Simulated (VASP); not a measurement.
# Mn (Fd-3m) in VASP: notebook

The runs below take Mn through single point, relaxation of cell and atoms, with PBEsol.

Program: VASP 6.6.1. These are calculated values, not measurements. Logs are shortened: lines on timing, memory, paths and dates and some standing lists are left out, and cuts for length are marked.

### Step 1. The structure

It takes space group Fd-3m (No. 227, cubic). The conventional cell has a = 4.883 Å, b = 4.883 Å, c = 4.883 Å, α = 90.00°, β = 90.00°, γ = 90.00°. Around Mn (site symmetry -43m) lie 4 Mn at 2.11 Å.

This isn't the form of Mn at room conditions, which is a 58-atom cubic cell.

### Step 2. Single point, PBEsol

The input, INCAR:

```
SYSTEM = Mn
PREC = Accurate ; ENCUT = 520
EDIFF = 1E-6 ; ISMEAR = -1
SIGMA = 0.1 ; LREAL = .FALSE.
LASPH = .TRUE. ; NELM = 60
ALGO = Normal ; ISIF = 2
LWAVE = .FALSE. ; LCHARG = .TRUE.
GGA = PS ; LELF = .TRUE.
LVHAR = .TRUE. ; NBANDS = 20
```

The input, KPOINTS:

```
regular mesh
0
G
  18 18 18
  0 0 0
```

The input, POSCAR:

```
Mn
1.0
    0.0000000000      2.4417303927      2.4417303927
    2.4417303927      0.0000000000      2.4417303927
    2.4417303927      2.4417303927      0.0000000000
Mn
2
Direct
    0.1250000000      0.1250000000      0.1250000000
    0.8750000000      0.8750000000      0.8750000000
```

Potentials or basis: VASP PAW PBE potentials, release 64 (Mn_pv).

Launch:

```
cat potpaw_PBE.64/Mn_pv/POTCAR > POTCAR
mpirun -np 1 vasp_std > vasp.out
```

OUTCAR:

```text
SYSTEM = Mn
   PREC = Accurate
   ENCUT = 520
   EDIFF = 1E-6
   ISMEAR = -1
   LREAL = .FALSE.
   LASPH = .TRUE.
   NELM = 60
   ISIF = 2
   GGA = PS

 ion  position               nearest neighbor table
   1  0.125  0.125  0.125-   2 2.11   2 2.11   2 2.11   2 2.11
   2  0.875  0.875  0.875-   1 2.11   1 2.11   1 2.11   1 2.11

  LATTYP: Found a face centered cubic cell.
 ALAT       =     4.8834607854

  Lattice vectors:

 A1 = (   0.0000000000,   2.4417303927,   2.4417303927)
 A2 = (   2.4417303927,   0.0000000000,   2.4417303927)
 A3 = (   2.4417303927,   2.4417303927,   0.0000000000)

Analysis of symmetry for initial positions (statically):
=====================================================================
 Subroutine PRICEL returns:
 Original cell was already a primitive cell.

 Routine SETGRP: Setting up the symmetry group for a
 face centered cubic supercell.

 Subroutine GETGRP returns: Found 48 space group operations
 (whereof 12 operations were pure point group operations)
 out of a pool of 48 trial point group operations.

The static configuration has the point symmetry D_3d.
 The point group associated with its full space group is O_h .

Analysis of symmetry for dynamics (positions and initial velocities):
=====================================================================
 Subroutine PRICEL returns:
 Original cell was already a primitive cell.

 Routine SETGRP: Setting up the symmetry group for a
 face centered cubic supercell.

 Subroutine GETGRP returns: Found 48 space group operations
 (whereof 12 operations were pure point group operations)
 out of a pool of 48 trial point group operations.

The dynamic configuration has the point symmetry D_3d.
 The point group associated with its full space group is O_h .

 Subroutine INISYM returns: Found 48 space group operations
 (whereof 12 operations are pure point group operations),
 and found     1 'primitive' translations

----------------------------------------------------------------------------------------

                                     Primitive cell

  volume of cell :      29.1154

  direct lattice vectors                    reciprocal lattice vectors
     0.000000000  2.441730393  2.441730393    -0.204772813  0.204772813  0.204772813
     2.441730393  0.000000000  2.441730393     0.204772813 -0.204772813  0.204772813
     2.441730393  2.441730393  0.000000000     0.204772813  0.204772813 -0.204772813

  length of vectors
     3.453128237  3.453128237  3.453128237     0.354676915  0.354676915  0.354676915

  position of ions in fractional coordinates (direct lattice)
     0.125000000  0.125000000  0.125000000
     0.875000000  0.875000000  0.875000000

  ion indices of the primitive-cell ions
   primitive index   ion index
                 1           1
                 2           2

----------------------------------------------------------------------------------------

 KPOINTS: regular mesh

Automatic generation of k-mesh.
 Grid dimensions read from file:
 generate k-points for:   18   18   18

 Generating k-lattice:

  Cartesian coordinates                     Fractional coordinates (reciprocal lattice)
    -0.011376267  0.011376267  0.011376267     0.055555556  0.000000000  0.000000000
     0.011376267 -0.011376267  0.011376267     0.000000000  0.055555556  0.000000000
     0.011376267  0.011376267 -0.011376267     0.000000000  0.000000000  0.055555556

  Length of vectors
     0.019704273  0.019704273  0.019704273

  Shift w.r.t. Gamma in fractional coordinates (k-lattice)
     0.000000000  0.000000000  0.000000000

 Subroutine IBZKPT returns following result:
 ===========================================

 Found    195 irreducible k-points:

 Following reciprocal coordinates:
            Coordinates               Weight
  0.000000  0.000000  0.000000      1.000000
  0.055556  0.000000  0.000000      8.000000
  0.111111  0.000000  0.000000      8.000000
  0.166667  0.000000  0.000000      8.000000
  0.222222  0.000000  0.000000      8.000000
  0.277778  0.000000  0.000000      8.000000
[... 16 lines left out ...]
 -0.277778  0.055556  0.000000     24.000000
 -0.222222  0.055556  0.000000     24.000000
 [... further k-points ...]
   k-points           NKPTS =    195   k-points in BZ     NKDIM =    195   number of bands    NBANDS=     20
   number of dos      NEDOS =    301   number of ions     NIONS =      2
   total plane-waves  NPLWV =  21952
   dimension x,y,z NGX =    28 NGY =   28 NGZ =   28
   dimension x,y,z NGXF=    56 NGYF=   56 NGZF=   56
   ions per type =               2
   NGX,Y,Z   is equivalent  to a cutoff of  13.48, 13.48, 13.48 a.u.
   NGXF,Y,Z  is equivalent  to a cutoff of  26.96, 26.96, 26.96 a.u.
 SYSTEM =  Mn
   PREC   = accura    normal or accurate (medium, high low for compatibility)
   ISTART =      0    job   : 0-new  1-cont  2-samecut
   ICHARG =      2    charge: 1-file 2-atom 10-const
   ISPIN  =      1    spin polarized calculation?
   LNONCOLLINEAR =      F non collinear calculations
   LSORBIT =      F    spin-orbit coupling
   LASPH  =      T    aspherical Exc in radial PAW
   ENCUT  =  520.0 eV  38.22 Ry    6.18 a.u.   6.42  6.42  6.42*2*pi/ulx,y,z
   NELM   =     60;   NELMIN=  2; NELMDL= -5     # of ELM steps
   EDIFF  = 0.1E-05   stopping-criterion for ELM
   LREAL  =      F    real-space projection
   EDIFFG = 0.1E-04   stopping-criterion for IOM
   NSW    =      0    number of steps for IOM
   IBRION =     -1    ionic relax: 0-MD 1-quasi-New 2-CG
   NFREE  =      0    steps in history (QN), initial steepest desc. (CG)
   ISIF   =      2    stress and relaxation
   ISYM   =      2    0-nonsym 1-usesym 2-fastsym
   POTIM  = 0.5000    time-step for ionic-motion
   TEBEG  =    0.0;   TEEND  =   0.0 temperature during run
   PSTRESS=    0.0 pullay stress
   NELECT =      26.0000    total number of electrons
   NUPDOWN=      -1.0000    fix difference up-down
   EMIN   =  10.00;   EMAX   =-10.00  energy-range for DOS
   EFERMI =   0.00;   METHOD = LEGACY
   ISMEAR =    -1;   SIGMA  =   0.10  broadening in eV -4-tet -1-fermi 0-gaus
   EFERMI_NEDOS =   21; number of points for ismear=-14 and -15
   IALGO  =     38    algorithm
   IMIX   =      4    mixing-type and parameters
     AMIX     =   0.40;   BMIX     =  1.00
     AMIX_MAG =   1.60;   BMIX_MAG =  1.00
  volume/ion in A,a.u.               =      14.56        98.24
  Fermi-wavevector in a.u.,A,eV,Ry     =   1.576491  2.979137 33.814896  2.485325
  Thomas-Fermi vector in A             =   2.677316
   LORBIT       =      0    0 simple, 1 ext, 2 COOP (PROOUT), +10 PAW based schemes
   GGA     = PS    functional components
   LHFCALC =     F    Hartree Fock is set to
   AEXX    =    0.0000 exact exchange contribution
   IVDW    =     0    specifies the selected vdW correction
   LEPSILON=     F    determine dielectric tensor
   LRPA    =     F    only Hartree local field effects (RPA)
 non-spin polarized calculation
  energy-cutoff  :      520.00
  volume of cell :       29.12
 maximum number of plane-waves:       801
 NGX is ok and might be reduce to    28
   NGX = 13   NGY = 13   NGZ = 13

 number of electron      26.0000004 magnetization

 Free energy of the ion-electron system (eV)
  ---------------------------------------------------
  ext. energy  EPLUGINS =         0.00000000
  ---------------------------------------------------
  free energy    TOTEN  =       -16.49178475 eV

  energy without entropy =      -16.42721031  energy(sigma->0) =      -16.45949753

 E-fermi :   6.3369     XC(G=0): -12.0863

 val. band max:        6.3310505560   @ k =  -0.3889   0.2222   0.0000
 cond. band min:       6.3463101905   @ k =  -0.4444   0.5000   0.0556
 fundamental gap:      0.0152596344
 Fermi energy:         6.3368895490

 k-point     1 :       0.0000    0.0000    0.0000
  band No.  band energies     occupation
      1     -41.4580      2.00000
      2     -41.4580      2.00000
      3     -41.4580      2.00000
      4     -40.6531      2.00000
      5     -40.6531      2.00000
      6     -40.6531      2.00000
[... 12 lines left out ...]
     19      21.2107      0.00000
     20      21.2107      0.00000

 k-point     2 :       0.0556    0.0000    0.0000
  band No.  band energies     occupation
      1     -41.4612      2.00000
      2     -41.4612      2.00000
      3     -41.4580      2.00000
      4     -40.6538      2.00000
      5     -40.6499      2.00000
      6     -40.6499      2.00000
[... 12 lines left out ...]
     19      20.7524      0.00000
     20      20.7524      0.00000

 k-point     3 :       0.1111    0.0000    0.0000
  band No.  band energies     occupation
      1     -41.4704      2.00000
      2     -41.4704      2.00000
      3     -41.4581      2.00000
      4     -40.6557      2.00000
      5     -40.6406      2.00000
      6     -40.6406      2.00000
[... 12 lines left out ...]
     19      20.1820      0.00000
     20      20.1820      0.00000

 k-point     4 :       0.1667    0.0000    0.0000
  band No.  band energies     occupation
      1     -41.4840      2.00000
      2     -41.4840      2.00000
      3     -41.4584      2.00000
      4     -40.6584      2.00000
      5     -40.6269      2.00000
      6     -40.6269      2.00000
[... 12 lines left out ...]
     19      19.6547      0.00000
     20      19.6547      0.00000

 k-point     5 :       0.2222    0.0000    0.0000
  band No.  band energies     occupation
      1     -41.5002      2.00000
      2     -41.5002      2.00000
      3     -41.4589      2.00000
      4     -40.6614      2.00000
      5     -40.6106      2.00000
      6     -40.6106      2.00000
[... 12 lines left out ...]
     19      19.1789      0.00000
     20      19.1789      0.00000

 k-point     6 :       0.2778    0.0000    0.0000
  band No.  band energies     occupation
      1     -41.5167      2.00000
      2     -41.5167      2.00000
      3     -41.4598      2.00000
      4     -40.6643      2.00000
      5     -40.5939      2.00000
      6     -40.5939      2.00000
[... 12 lines left out ...]
     19      18.7601      0.00000
     20      18.7601      0.00000

 k-point     7 :       0.3333    0.0000    0.0000
  band No.  band energies     occupation
      1     -41.5317      2.00000
      2     -41.5317      2.00000
      3     -41.4608      2.00000
      4     -40.6667      2.00000
      5     -40.5787      2.00000
      6     -40.5787      2.00000
[... 12 lines left out ...]
     19      18.4083      0.00000
     20      18.4083      0.00000
[... 277 lines left out ...]
 k-point    20 :      -0.4444    0.0556    0.0000
  band No.  band energies     occupation
      1     -41.5709      2.00000
      2     -41.5539      2.00000
      3     -41.4412      2.00000
      4     -40.6882      2.00000
      5     -40.5564      2.00000
      6     -40.5429      2.00000
[... 12 lines left out ...]
     19      17.2847      0.00000
     20      17.8248      0.00000

 k-point    21 :      -0.3889    0.0556    0.0000
  band No.  band energies     occupation
      1     -41.5662      2.00000
      2     -41.5458      2.00000
      3     -41.4420      2.00000
      4     -40.6863      2.00000
      5     -40.5645      2.00000
      6     -40.5473      2.00000
[... 12 lines left out ...]
     19      17.2179      0.00000
     20      18.2218      0.00000

 k-point    22 :      -0.3333    0.0556    0.0000
  band No.  band energies     occupation
      1     -41.5563      2.00000
      2     -41.5334      2.00000
      3     -41.4430      2.00000
      4     -40.6833      2.00000
      5     -40.5769      2.00000
      6     -40.5568      2.00000
[... 12 lines left out ...]
     19      17.2904      0.00000
     20      18.7298      0.00000

 k-point    23 :      -0.2778    0.0556    0.0000
  band No.  band energies     occupation
      1     -41.5421      2.00000
      2     -41.5181      2.00000
      3     -41.4445      2.00000
      4     -40.6791      2.00000
      5     -40.5923      2.00000
      6     -40.5707      2.00000
[... 12 lines left out ...]
     19      17.4885      0.00000
     20      19.3090      0.00000

 k-point    24 :      -0.2222    0.0556    0.0000
  band No.  band energies     occupation
      1     -41.5247      2.00000
      2     -41.5015      2.00000
      3     -41.4465      2.00000
      4     -40.6741      2.00000
      5     -40.6091      2.00000
      6     -40.5876      2.00000
[... 12 lines left out ...]
     19      17.7954      0.00000
     20      19.9448      0.00000

 [... further k-points ...]

------------------------ aborting loop because EDIFF is reached ----------------------------------------

  FORCE on cell =-STRESS in cart. coord.  units (eV):
  Direction    XX          YY          ZZ          XY          YZ          ZX
  --------------------------------------------------------------------------------------
  -------------------------------------------------------------------------------------
  Total        0.1083706      0.1083706      0.1083706      0.0000000      0.0000000      0.0000000
  in kB        5.9634665      5.9634665      5.9634665      0.0000000      0.0000000      0.0000000
  external PRESSURE =       5.9634665 kB  Pullay stress =       0.0000000 kB

 VOLUME and BASIS-vectors are now :
 -----------------------------------------------------------------------------
  energy-cutoff  :      520.00
  volume of cell :       29.12
      direct lattice vectors                 reciprocal lattice vectors
     0.000000000  2.441730393  2.441730393    -0.204772813  0.204772813  0.204772813
     2.441730393  0.000000000  2.441730393     0.204772813 -0.204772813  0.204772813
     2.441730393  2.441730393  0.000000000     0.204772813  0.204772813 -0.204772813

 POSITION                                       TOTAL-FORCE (eV/Angst)
 -----------------------------------------------------------------------------------
      0.61043      0.61043      0.61043        -0.000000     -0.000000     -0.000000
      4.27303      4.27303      4.27303         0.000000      0.000000      0.000000
 -----------------------------------------------------------------------------------
    total drift:                                0.000000     -0.000000     -0.000000

  FREE ENERGIE OF THE ION-ELECTRON SYSTEM (eV)
  ---------------------------------------------------
  free  energy   TOTEN  =       -16.4917847476 eV

  energy  without entropy=      -16.4272103081  energy(sigma->0) =      -16.45949753
```

Run time: 62 s. Hardware: 1 thread of Intel Xeon Platinum 8488C (Sapphire Rapids), shared host; peak memory 0.22 GiB.

Results:

```yaml
Free_energy: -16.4918 eV
Pressure: 0.6 GPa
Band_gap_on_the_k_mesh: none (metal or under the smearing width)
```

Caveat: the PAW data sets were made with another functional, which shifts forces and pressure a little; the run has no spin polarisation. Spin polarisation is off, so any magnetic state and its effect on volume and gap are missing.

(Continued in part 2 of 3.)
